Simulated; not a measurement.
LaN placed in the structure of BP (space group No. 216): a relaxation of cell and atoms in a plane-wave code (r2SCAN+rVV10). It starts from the PBEsol minimum.

The input:
```yaml
crystal:
  lattice:
    - [0.0, 2.7732599018, 2.7732599018]
    - [2.7732599018, 0.0, 2.7732599018]
    - [2.7732599018, 2.7732599018, 0.0]
  atoms:
    - { symbol: La, position: [0.0, 0.0, 0.0] }
    - { symbol: "N", position: [0.25, 0.25, 0.25] }
kpoints:
  mp_grid: { grid: [8, 8, 8] }
hamiltonian:
  xc: r2scan
  dispersion: rvv10
scf:
  occupations: { method: fermi_dirac, width: 0.03 }
relax:
  f_tol: 0.01
  cell: {}
  max_steps: 120
```

Command: `dft run input.yaml --threads 2 --pin off --max-ram 29491MiB --backend cpu --events-out ev --progress --plain --runs-dir out`. It took 17 s on 2 threads of AMD EPYC 7R13 Processor (Zen 3), with other jobs on the host, load about 0.8 per core; peak host memory 0.7 GiB.

The log, with set-up remarks and timings taken out:
```
Pseudopotential: La, paw, valence charge 11, recommended cutoff 500 eV (meta_gga)
Pseudopotential: N, paw, valence charge 5, recommended cutoff 500 eV (meta_gga)
Functional definition: r2SCAN+rVV10
Crystal: 2 atoms, lattice volume = 42.658 Å³
Basis set: ecut = 500 eV, 1067 PW (Γ)
Bands: 12, of which v1, the nominal top of the filled ones, is band 8 counted from 1 (7 counted from 0)
Symmetry: 24 space group operations
Space group: F-43m (ITA 216)
k-points: 29 of 512 (time reversal used)
rVV10 density: all electrons in the spheres
preconditioner: auto → none  [insulator: Δε(μ)=1.633 eV  σ=0.030 eV  ℏωp=21.3 eV]
relax step 1: F+E_penalty+E_count = -6649.96696074 eV  P = +2.040 GPa  Ω = 42.658 Å³
relax step 2: F+E_penalty+E_count = -6649.96729859 eV  P = -1.780 GPa  Ω = 44.469 Å³
relax step 3: F+E_penalty+E_count = -6649.97250672 eV  P = -0.050 GPa  Ω = 43.607 Å³
relax step 4: F+E_penalty+E_count = -6649.97274389 eV  P = -0.051 GPa  Ω = 43.607 Å³  (SCF on a basis re-selected at this cell)
relax step 5: F+E_penalty+E_count = -6649.97275379 eV  P = +0.001 GPa  Ω = 43.582 Å³
relax step 6: F+E_penalty+E_count = -6649.97275379 eV  P = +0.001 GPa  Ω = 43.582 Å³  (SCF on a basis re-selected at this cell)
Free energy (F): -6649.972754 eV
Fermi energy:    9.975872 eV
--- Per-component energies (eV) ---
  E_band       = -38.206546
  E_kinetic    = 323.212854
  E_local      = -573.394694
  E_nonlocal   = 139.368417
  E_hartree    = 193.780122
  E_xc         = -190.503261
  E_vxc        = -246.647439
  E_paw        = -5566.044231
  E_vpaw       = -81.702940
  E_vtau       = 13.396967
  E_ewald      = -976.430923
  E_core_change = 0.038948
--- Stress (GPa, compression-positive) ---
        0.001183       0.000000       0.000000
        0.000000       0.001183       0.000000
        0.000000       0.000000       0.001183
  P = ⅓ Tr σ = 0.0012 GPa (0.012 kbar)
--- Relaxed structure (4 steps of the walk, 4 accepted, 2 SCFs on fresh bases) ---
  F+E_penalty+E_count = -6649.97275379 eV
  cell:  # Å, volume = 43.5818 Å³
    - [0.000000, 2.793135, 2.793135]
    - [2.793135, 0.000000, 2.793135]
    - [2.793135, 2.793135, 0.000000]
  atoms:
    - { symbol: La, position: [0.000000, 0.000000, 0.000000] }
    - { symbol: N, position: [0.250000, 0.250000, 0.250000] }
```

In 4 steps the volume changed by +2.2 %; between the first SCF and the last, each on a basis chosen for its cell, the energy fell by 2.9 meV an atom. Final cell: it is cubic, F-43m (No. 216); conventional cell a = 5.586 Å, 21.79 Å³ an atom. La is surrounded by 4 N at 2.42 Å; N is surrounded by 4 La at 2.42 Å.

These are computed values for a spin-unpolarised cell that may be hypothetical; none is a measurement.
